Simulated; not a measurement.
Vibrational response of BaZn2P2

Theory: DFT PBE, scalar-relativistic, plane waves, PAW. Settings: 420 eV plane-wave cutoff, Γ-centred 12×12×12 mesh, Gaussian smearing of 0.10 eV. No spin polarisation. Phonons by linear response, acoustic sum rule imposed.

The cell, relaxed at this level:
```xyz
5
Lattice="-2.0142 2.0142 6.6301 2.0142 -2.0142 6.6301 2.0142 2.0142 -6.6301" Properties=species:S:1:pos:R:3 pbc="T T T"
Ba    0.0000    0.0000    0.0000
Zn    2.0142    0.0000    3.3150
Zn    0.0000    2.0142    3.3150
P     0.0000    0.0000    8.4813
P     0.0000    0.0000    4.7789
```

The cell has the ThCr2Si2 type, in a space group that the part of the Crystallography Open Database at hand lists for this formula; it was reached from a generator's guess. In a metal, frequencies depend on the k mesh and the smearing, soft modes most. Spin–orbit coupling is left out, which matters for heavy elements.

(1) Is this structure stable against zone-centre distortions?

(2) List the optical modes at Γ (i marks imaginary ones).

Results:

(1) Yes, at Γ: no optical mode is imaginary. Strains and other wave vectors aren't tested by this run.

(2)
```csv
frequency (cm⁻¹),degeneracy
61,2
83,1
119,2
123,1
185,2
225,2
259,1
288,1
```

Timing: the PBE phonon run behind this needed 3.1 min (wall time) on 3 threads of Intel Xeon 6975P-C (Granite Rapids), with a peak memory of 3.4 GiB. Command: `dft run input.yaml --threads 3 --pin off --max-ram 7680MiB --backend cpu --events-out ev --progress --plain --runs-dir out`. The host was shared, and the program was a development build.
